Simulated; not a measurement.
Two states of GdRh

```
Gd Rh
1.0
     3.42158    3.44943   -3.42106
    -3.43004    3.50894    3.47210
     3.47436    0.02129    3.49513
Gd Rh
4 4
Direct
  0.01677 0.01284 0.02225
  0.49147 0.50241 0.00368
  0.75348 0.25601 0.50503
  0.25706 0.78642 0.47152
  0.24045 0.25852 0.48294
  0.73897 0.72779 0.46916
  0.51639 0.00181 0.95918
  0.03715 0.51914 0.00384
```

Single point with PBE, with U_eff = 6.89 eV on Gd f (all-electron-ortho-atomic projectors). Cutoff 420 eV, PAW datasets, 3×3×4 (shifted by 0, 0, 0.5 steps) k mesh, fermi-dirac filling (width 0.1 eV).

State A: Gd1 up, Gd2 down, Gd3 up, Gd4 down (collinear spin). State B: Gd1 up, Gd2 up, Gd3 up, Gd4 up (collinear spin).

Q: Which state is lower, and how do they differ?

A: State B is lower by 2.4 meV an atom at zero smearing. So small a gap isn't resolved on this mesh where a state is a metal.

```csv
state,free energy (meV/atom),largest moment in a small sphere (μB),net moment (μB/cell),gap on mesh (eV),pressure (GPa),largest force (eV/Å)
A,2.4,7.05,0.03,metal,2.2,1.48
B,0.0,7.06,28.51,metal,2.2,1.47
```

Origin: a strained cell with displaced atoms, so it need not be a known compound. Caveats: the k mesh is coarse if the cell is a metal.

Of two timed runs behind this (inputs of 8 atoms), the shorter took 86 s of wall time and the longer 98 s, on 2 threads (processor not recorded). The program was a development build.
